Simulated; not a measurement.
Molecular dynamics on a 2×2×1 supercell (16 atoms) of BAs (NiAs type), relaxed with r2SCAN. Forces come from PBEsol: a Langevin thermostat at fixed volume, 1000 K, steps of 3 fs. Spin polarisation is off, nuclei are classical, and the run is far too short for thermal averages. The structure comes from a prototype and may be hypothetical.

```yaml
crystal:
  lattice:
    - [6.5100256348, -1.0e-10, 0.0]
    - [-3.2550128173, 5.637847579, 0.0]
    - [0.0, 0.0, 5.4210204996]
  atoms:
    - { symbol: B, position: [0.0, 0.0, 0.0] }
    - { symbol: B, position: [0.0, 0.0, 0.5] }
    - { symbol: As, position: [0.1666666667, 0.3333333333, 0.25] }
    - { symbol: As, position: [0.3333333333, 0.1666666667, 0.75] }
    - { symbol: B, position: [0.0, 0.5, 0.0] }
    - { symbol: B, position: [0.0, 0.5, 0.5] }
    - { symbol: As, position: [0.1666666667, 0.8333333333, 0.25] }
    - { symbol: As, position: [0.3333333333, 0.6666666667, 0.75] }
    - { symbol: B, position: [0.5, 0.0, 0.0] }
    - { symbol: B, position: [0.5, 0.0, 0.5] }
    - { symbol: As, position: [0.6666666667, 0.3333333333, 0.25] }
    - { symbol: As, position: [0.8333333333, 0.1666666667, 0.75] }
    - { symbol: B, position: [0.5, 0.5, 0.0] }
    - { symbol: B, position: [0.5, 0.5, 0.5] }
    - { symbol: As, position: [0.6666666667, 0.8333333333, 0.25] }
    - { symbol: As, position: [0.8333333333, 0.6666666667, 0.75] }
kpoints:
  mp_grid: { grid: [3, 3, 3] }
hamiltonian:
  xc: pbesol
scf:
  occupations: { method: fermi_dirac, width: 0.086 }
md:
  ensemble: nvt_langevin
  temperature: 1000
  timestep: 3.0
  n_steps: 20
  initial_velocities: maxwell_boltzmann
  seed: 6439
```

Command: `dft run input.yaml --threads 4 --pin off --max-ram 3686MiB --backend cpu --events-out ev --progress --plain --runs-dir out`.

Question: What wall time did it need on 4 threads of Arm Neoverse V2 (shared host), load about 0.5 per core, and what peak of host memory did it reach?

Answer: About 120 s, with a peak of 0.86 GiB.

```csv
step,t (fs),T (K),free energy F from step 0 (meV/atom),kinetic energy (meV/atom),largest force (eV/Å)
0,0,938,0.0,121.2,0.00
1,3,896,1.4,115.8,0.22
2,6,962,6.0,124.3,0.53
3,9,939,14.0,121.4,0.92
4,12,915,24.2,118.3,1.32
5,15,908,35.6,117.4,1.77
6,18,863,46.1,111.6,2.21
7,21,866,53.9,111.9,2.53
8,24,836,58.3,108.1,2.60
9,27,843,57.6,109.0,2.32
10,30,869,52.4,112.3,1.82
11,33,981,46.6,126.8,1.85
12,36,919,44.1,118.8,2.16
13,39,947,46.5,122.4,2.69
14,42,901,52.1,116.5,3.37
15,45,816,53.1,105.4,3.80
16,48,871,44.6,112.5,3.68
17,51,984,32.3,127.2,3.16
18,54,991,21.6,128.1,2.55
19,57,1034,17.4,133.7,2.13
20,60,1022,19.2,132.1,2.31
```

The temperature starts at 938 K, is lowest at step 15 (816 K, 45 fs) and ends at 1022 K. By the last step the atoms have moved 0.40 Å in the root mean square, the drift of the whole cell taken out, 0.85 Å at most.

Positions (Å) and forces (eV/Å) at step 20:
```
B   -0.078   0.144  -0.160    -0.663   0.133   0.016
B    0.601  -0.066   2.687     0.027  -0.055  -0.108
As   0.141   1.635   1.507    -0.168   0.098  -0.293
As   1.881   0.973   3.918    -0.199  -0.525   1.526
B   -2.417   2.831   0.163     1.089   0.091  -0.773
B   -1.089   2.763   2.877    -0.650  -0.582  -1.289
As  -1.610   4.445   1.310     0.140  -1.660   0.151
As   0.099   3.769   4.008     0.113   2.190  -0.722
B    3.154  -0.132   0.288    -1.405  -0.322  -0.093
B    3.716   0.268   2.789     0.122  -0.223   0.866
As   3.059   1.716   1.454     0.464  -0.058  -0.613
As   4.929   1.170   4.222    -0.072   1.597  -0.268
B    1.344   2.941  -0.162     0.429  -0.966   0.558
B    1.735   3.003   2.472     0.426  -0.110   0.436
As   1.660   4.715   1.056    -0.237   0.216   1.697
As   3.059   3.928   4.147     0.584   0.178  -1.093
```
